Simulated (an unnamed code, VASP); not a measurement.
**One calculation of Cu4O, two programs**

```xyz
5
Lattice="-2.5349 2.5349 2.5349 2.5349 -2.5349 2.5349 2.5349 2.5349 -2.5349" Properties=species:S:1:pos:R:3 pbc="T T T"
Cu    1.3449    1.3449   -1.3449
Cu   -1.3449    1.3449    1.3449
Cu    1.3449   -1.3449    1.3449
Cu    1.1900    1.1900    1.1900
O     0.0000    0.0000    0.0000
```

Change from the starting cell: species swapped into the H4C type (I-43m, No. 217).

Alike in both runs: functional PBE; k mesh 6 × 6 × 6; occupations gaussian, width 0.1 eV; no spin polarisation.

The unnamed code relaxed the structure, and its values are those at the end. VASP's run is a single point on that final structure, the one shown.

|  | VASP | unnamed code |
| --- | --- | --- |
| version | VASP 6.6.1 | unnamed code |
| potentials or method | VASP PAW PBE potentials, release 64 (Cu, O) | scalar-relativistic, plane waves, PAW |
| plane-wave cutoff (eV) | 520 | 420 |
| valence electrons in the cell | 50 | 82 |

|  | VASP | unnamed code | unnamed code less VASP |
| --- | --- | --- | --- |
| gap on the k mesh at the Fermi level (eV) | none | none | - |
| pressure (GPa) | 0.1 | -0.2 | -0.29 |
| rms of the force components (eV/Å) | 0.026 | 0.013 | -0.0130 |

A gap of «none» marks a metal or a gap that the smearing closes. With one functional, cell and mesh, what is left measures potentials, basis and numerics. The two sets of potentials don't hold the same shells in valence.

Caveats: the run has no spin polarisation; semilocal functionals often make such compounds metallic where correlation or magnetic order opens a gap, which also shifts bond lengths.

How long it took:

|  | unnamed code | VASP |
| --- | --- | --- |
| wall time | 8.8 s | not given |
| run on | 1 thread | 1 core |
| processor | Intel Xeon 6975P-C (Granite Rapids) | AMD EPYC 7R43 (Zen 3) |
| launch command | `dft run input.yaml --threads 1 --pin off --max-ram 2560MiB --backend cpu --events-out ev --progress --plain --runs-dir out` | `mpirun -np 1 vasp_std > vasp.out` |

Each run was timed once on a shared host, so it is rough. The unnamed code's time covers its whole relaxation, of 2 steps. The unnamed code was a development build. These times show the scale of the cost.
